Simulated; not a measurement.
Formation energy of PtS in the NiAs-type structure

The computed numbers are results of PBE, scalar-relativistic (collinear spin) in a plane-wave PAW code at 420 eV, 10×10×6 k-mesh, Gaussian smearing of 0.05 eV. The datasets are the program's generated set soft_2.

The structure was built from a prototype; whether the compound forms in it isn't claimed.

Symmetry: P6_3/mmc, No. 194, hexagonal system. Conventional cell: a = 3.739 Å, b = 3.739 Å, c = 5.571 Å, α = 90.00°, β = 90.00°, γ = 120.00°. Pt (site symmetry -3m) has 6 S at 2.57 Å and 2 Pt at 2.79 Å as nearest neighbours. Around S (site symmetry -6m2) lie 6 Pt at 2.57 Å. (Neighbours are counted to 15 % beyond the shortest distance.)

The elements were computed in their standard states with the same datasets, cutoff and functional. Absolute energies hang on the potentials; compare differences alone.

Energy of the relaxed cell (4 atoms, smearing extrapolated to zero): -26849.835 eV. Elements, in eV/atom: Pt -12523.011, S -902.059.

Q: What is the formation energy?

A: [-26849.835 − (2 × -12523.011 + 2 × -902.059)] / 4 = 0.08 eV/atom, or 7 kJ per mole of atoms.

The value is for 0 K, without zero-point energy. Uncorrected semilocal values for oxides, chalcogenides and halides often miss by tenths of an eV an atom. A positive value means that this structure is unstable even against the elements at this level.

These numbers lack spin–orbit coupling.

Cost: the run behind this (4 atoms in its input, 3 SCF iterations) took 16 s on 2 threads of AMD EPYC 9R45 (Zen 5), with a peak memory of 0.72 GiB. Launch command: `dft run input.yaml --threads 2 --pin off --max-ram 2662MiB --backend cpu --events-out ev --progress --plain --runs-dir out`. The host was shared, so the time is rough. The program was a development build.
